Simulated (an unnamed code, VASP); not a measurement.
## Cd4Se in VASP and in the unnamed code

```xyz
5
Lattice="-3.1201 3.1201 3.1201 3.1201 -3.1201 3.1201 3.1201 3.1201 -3.1201" Properties=species:S:1:pos:R:3 pbc="T T T"
Cd    1.5601    1.5601   -1.5601
Cd    1.5601   -1.5601    1.5601
Cd   -1.5601    1.5601    1.5601
Cd    1.5601    1.5601    1.5601
Se    0.0000    0.0000    0.0000
```

Change from the starting cell: species swapped into the MnGa4 type (Im-3m, No. 229).

Alike in both runs: task relaxation of cell and atoms; functional PBE; k mesh 4 × 4 × 4; occupations gaussian, width 0.1 eV; no spin polarisation.

|  | VASP | unnamed code |
| --- | --- | --- |
| version | VASP 6.6.1 | unnamed code |
| potentials or method | VASP PAW PBE potentials, release 64 (Cd, Se) | scalar-relativistic, plane waves, PAW |
| plane-wave cutoff (eV) | 600 | 420 |
| valence electrons in the cell | 54 | 96 |

|  | VASP | unnamed code | unnamed code less VASP |
| --- | --- | --- | --- |
| gap on the k mesh at the Fermi level, each at its own relaxed structure (eV) | none | none | - |
| relaxed volume (Å³/atom) | 28.82 | 28.49 | -0.329 |
| relaxed cell length with the largest relative difference (Å) | 5.721 | 5.699 | -0.0218 |
| energy change over the relaxation (meV/atom) | -93 | -86 | +6.6 |

A gap of «none» marks a metal or a gap that the smearing closes. The two sets of potentials don't hold the same shells in valence.

Caveats: the volume moved by over 15 % (VASP).

Time and hardware:

- unnamed code: 15 s of wall time on 1 thread of an Arm Neoverse V1, started by `dft run input.yaml --threads 1 --pin off --max-ram 2048MiB --backend cpu --events-out ev --progress --plain --runs-dir out`.

Each run was timed once on a shared host, so it is rough. The unnamed code's time covers its whole relaxation, of 4 steps. The unnamed code was a development build. These times show the scale of the cost.
